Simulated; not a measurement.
## Structures of HfAs3: which is lowest?

Plane-wave DFT with scalar-relativistic PAW potentials, cutoff 500 eV, Γ-centred meshes chosen by cell and gap, Gaussian smearing with energies taken to zero width. Every cell was relaxed (cell and atoms) in a run of its own, within the symmetry of its start. Functional: r2SCAN.

Relaxed structures (starts from databases or built by putting these elements on another compound's sites):
A. Fm-3m, 4 atoms in the computed cell, a = 6.722 Å; sites (symmetry × multiplicity) Hf m-3m × 4, As -43m × 8 + m-3m × 4; start: built
B. Pm-3n, 8 atoms in the computed cell, a = 5.289 Å; sites (symmetry × multiplicity) Hf m-3. × 2, As -4m.2 × 6; start: built

Task: Rank them by energy. Could pressure change the order?

Result:
```tsv
structure	group	E − E(lowest) (meV/atom)	V (Å³/atom)	gap on mesh (eV)
B	Pm-3n	0.0	18.49	0.00
A	Fm-3m	319	18.98	0.00
```

B is lowest, 319 meV/atom under A. The lowest is also the densest of these, so pressure wouldn't bring one of the others in at first order. Other structures may lie lower than all of these, and vibrations aren't counted.

Spin-orbit coupling is left out, which matters for the bands of heavy elements.

Of two timed runs behind this (r2SCAN cell relaxation; inputs of 4 to 8 atoms), the shorter took 34 s of wall time and the longer 68 s, on one thread of AMD EPYC 9B45 (Zen 5). Launch command: `dft run input.yaml --threads 1 --pin off --max-ram 2560MiB --backend cpu --events-out ev --progress --plain --runs-dir out`. The hosts were shared, so the times are rough. The program was a development build.
